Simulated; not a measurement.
# What strain does to MgBr2 (3R-MoS2 type)

MgBr2 built on the 3R-MoS2 prototype, relaxed with r2SCAN+rVV10. The symmetry is R3m (No. 160, trigonal); conventional cell a = 3.723 Å, c = 19.899 Å, 26.54 Å³ an atom. Mg is surrounded by 6 Br at 2.72 Å; Br is surrounded by 3 Mg at 2.72 Å.

The axes x, y and z are those of this cell:
```yaml
crystal:
  lattice:
    - [1.86147, 1.07472, 6.63310]
    - [-1.86147, 1.07472, 6.63310]
    - [0.00000, -2.14944, 6.63310]
  atoms:
    - { symbol: Mg, position: [0.00000, 0.00000, 0.00000] }
    - { symbol: Br, position: [0.41688, 0.41688, 0.41688] }
    - { symbol: Br, position: [0.24979, 0.24979, 0.24979] }
```

Unstrained: The PBE gap is indirect, 3.502 eV (T to Γ), below the direct gap of 3.591 eV at Γ. r2SCAN gives an indirect gap of 4.256 eV, from T to Γ; the least direct gap is 4.347 eV at Γ. The HSE06 gap is indirect, 4.622 eV (T to Γ), below the direct gap of 4.718 eV at Γ. Meshes: PBE 8×8×8, r2SCAN 8×8×8, HSE06 6×6×6. Strains are changes of length per length. After each strain the atoms were relaxed again with r2SCAN+rVV10 within the symmetry that the strain leaves, so tilts or polar shifts that break it weren't tested; points keep the names that they have in the unstrained zone. No spin polarisation. The prototype was imposed, so other structures may be more stable.

Changes of the least gap in eV (an overlap counts as a negative gap):
```
                 strain  volume change (%)  space group     PBE  r2SCAN  HSE06
uniaxial +5.8 % along z               +5.8          R3m  +0.025  +0.013      –
```

Uniaxial +5.8 % along z, other directions held. r2SCAN: the gap goes from 4.256 to 4.269 eV (+0.013 eV). Stress change with PBE, compression positive: xx -0.24, yy -0.24, zz -1.01 GPa.

The runs are scalar-relativistic, without spin-orbit coupling.

Wall times with 3 atoms in the input: PBE single point (2 runs), 3.6 to 6.1 s each on 2 to 4 threads; r2SCAN single point (2 runs), 7.7 to 11 s each on 2 to 4 threads; HSE06 single point, 4.6 min on 2 threads. The processor wasn't recorded. The times give a sense of scale, and aren't a controlled comparison. The program was a development build.
